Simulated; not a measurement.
Input and output of a single-point calculation on SnSe2 (2H monolayer) (a PAW code, LDA). The cell was relaxed beforehand with r2SCAN.

```yaml
crystal:
  lattice:
    - [3.7599180831, 0.0, 0.0]
    - [-1.8799590415, 3.2561845761, 0.0]
    - [0.0, 0.0, 30.5319178408]
  atoms:
    - { symbol: Sn, position: [0.3333333333, 0.6666666667, 0.2947734907] }
    - { symbol: Se, position: [0.6666666667, 0.3333333333, 0.3505999524] }
    - { symbol: Se, position: [0.6666666667, 0.3333333333, 0.2389470291] }
  periodic: [true, true, false]
kpoints:
  mp_grid: { grid: [12, 12, 1] }
  band_path:
    path:
      - [0.0, 0.0, 0.0]
      - [0.5, 0.0, 0.0]
      - [0.3333333333, 0.3333333333, 0.0]
      - [0.0, 0.5, 0.0]
    npoints: 1
hamiltonian:
  xc: lda
scf:
  occupations: { method: fermi_dirac, width: 0.02 }
  n_extra_bands: 4
output:
  forces: true
  stress: true
  eigenvalues: true
```

In the abridged output below, numbers in square brackets stand for lines, or ends of lines, that were taken out.
```
Functional definition: SPW92
Crystal: 3 atoms, lattice volume = 373.802 Å³
[1]
Bands: 27, of which v1, the nominal top of the filled ones, is band 23 counted from 1 (22 counted from 0)
Symmetry: 12 space group operations
Space group: P-6m2 (ITA 187)
k-points: 19 of 144 (time reversal used)
SCF 1 converged in 6 iterations: F = -16646.025742 eV  dr2 = 5.40e-8
NSCF: frozen V_eff on 4 k-points
SCF converged after 6 iterations
Free energy (F): -16646.025742 eV
Internal energy: -16646.024327 eV  (E = F + TS)
E sigma→0 (E₀):  -16646.025035 eV
Entropy (-TS):   -0.001415 eV (-0.472 meV/atom)
[2]
--- Forces (eV/Å), atoms counted from 1 ---
[3]
--- 2D stress c σ (N/m, compression-positive) ---
[4]
--- Band table (eV; the first three rows and the last of 19) ---
[5]
```

The rows of the band table are 0: (0, 0, 0) = Γ, 1: (0, 0.083, 0), 2: (0, 1/6, 0), 18: (1/3, 1/3, 0) = K.

Question: Give the withheld lines. They hold the forces, the stress, the Fermi energy and the band table, cutoff and plane waves at Γ.

Answer:
```
[1]
Basis set: ecut = 420 eV, 7351 PW (Γ)
[2]
Fermi energy:    -5.874524 eV
[3]
  atom   1  Sn      0.00000      0.00000      0.00000
  atom   2  Se      0.00000      0.00000    -0.13653
  atom   3  Se      0.00000      0.00000      0.13653
[4]
       -1.714997       0.000000       0.000000
        0.000000      -1.714997       0.000000
        0.000000       0.000000       0.000000
  P = ½ c Tr σ = -1.7150 N/m
[5]
  k-point 0: bands = […, -12.4953, -7.6531, -6.6960, -6.6960, -5.8487, -5.8487, -5.4297, -2.4061, -1.8179, -1.8179]
  k-point 1: bands = […, -12.4881, -7.6277, -7.3962, -6.8399, -6.2864, -5.9061, -4.9184, -2.1399, -1.9713, -1.6566]
  k-point 2: bands = […, -12.4992, -8.4432, -7.7501, -7.1863, -6.9512, -6.0554, -4.5501, -2.6065, -1.3148, -1.2713]
  k-point 18: bands = […, -13.3938, -10.4717, -9.6465, -9.2863, -8.2708, -6.1741, -5.0473, -3.5178, -0.1583, -0.0059]
```
Only the leading digits can be foreseen; the rest is this run's record.

With LDA the bands overlap by 0.06 eV (counted from 1, band 23 peaks at Γ and band 24 bottoms out at M): no gap. The mean in-plane stress at these positions is -1.71 N/m, compression counted positive. The largest force is 0.14 eV/Å.

Run as `dft run input.yaml --threads 2 --pin off --max-ram 20275MiB --backend cpu --events-out ev --progress --plain --runs-dir out`. Wall time 7.1 s on 2 threads of AMD EPYC 7R13 Processor (Zen 3), with other jobs on the host, load about 2.0 per core; peak host memory 0.77 GiB.

The cell comes from a prototype generator: it can be a known phase or a hypothetical one. Spin polarisation is off.

Spin-orbit coupling is left out, which matters wherever the heavy atoms make up the band edges.

Where bands overlap, v1 and c1 are numbered by the electron count and aren't everywhere filled or empty.

Gaps or overlaps of about a tenth of an eV are at the limit of these meshes: between the points read a gap can be smaller or closed.
